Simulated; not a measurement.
Notes on a calculation: NaFeO2-type KScO2

Computed with an electronic-structure code (plane waves, PAW, 420 eV cutoff): PBEsol, scalar-relativistic, no spin polarisation, 12×12×12 k-mesh, Gaussian smearing of 0.05 eV; PAW files: the program's generated set soft_2.

The cell came from substitution into a structure type; whether the compound takes it is for experiment to say.

The first cell:

```
K Sc O
1.0
     1.61738    0.93379    5.87170
    -1.61738    0.93379    5.87170
     0.00000   -1.86759    5.87170
K Sc O
1 1 2
Cartesian
  0.0000 0.0000 8.8075
  0.0000 0.0000 0.0000
  0.0000 0.0000 4.6979
  0.0000 0.0000 12.9172
```

The runs in order:

| run | level | k-mesh | kind | V (Å³/atom) | P (GPa) | E − E(final) (meV/atom) | gap on the mesh (eV) |
| --- | --- | --- | --- | --- | --- | --- | --- |
| 1 | PBEsol | 12×12×12 | cell and atoms relaxed | 13.42 | 0.0 | 0.0 | 3.62 |

The cell is relaxed to zero pressure at this level.

The final structure (symmetry read at 0.01 Å). Symmetry: R-3m, No. 166, trigonal system. Conventional cell: a = 3.199 Å, b = 3.199 Å, c = 18.168 Å, α = 90.00°, β = 90.00°, γ = 120.00°. K (site symmetry -3m) is surrounded by 6 O at 2.68 Å. Sc (site symmetry -3m) has 6 O at 2.14 Å as nearest neighbours. O (site symmetry 3m) is surrounded by 3 Sc at 2.14 Å. (Neighbours are counted to 15 % beyond the shortest distance.)

- At the final geometry the gap, band path included, is 3.62 eV.
- The equation of state gives B0 = 106 GPa and B0′ = 4.6.
- Against the elements' standard states, run alike and uncorrected, the formation energy is -2.84 eV/atom.
- The runs in the table took roughly 2.5 core-minutes.

**Reading the result.**

Formal charges K⁺, Sc³⁺, O²⁻ balance and leave closed shells on every ion, so a band insulator is expected, and the gap is 3.62 eV.

Within 0.6 eV of the edges the projected states are 96 % O 2p at the top of the valence band and 82 % Sc 3d at the bottom of the conduction band. The lowest excitation takes an electron from O back to Sc, as in ionic insulators.

Kohn–Sham gaps of semilocal functionals lie under measured ones, often by a third or more.
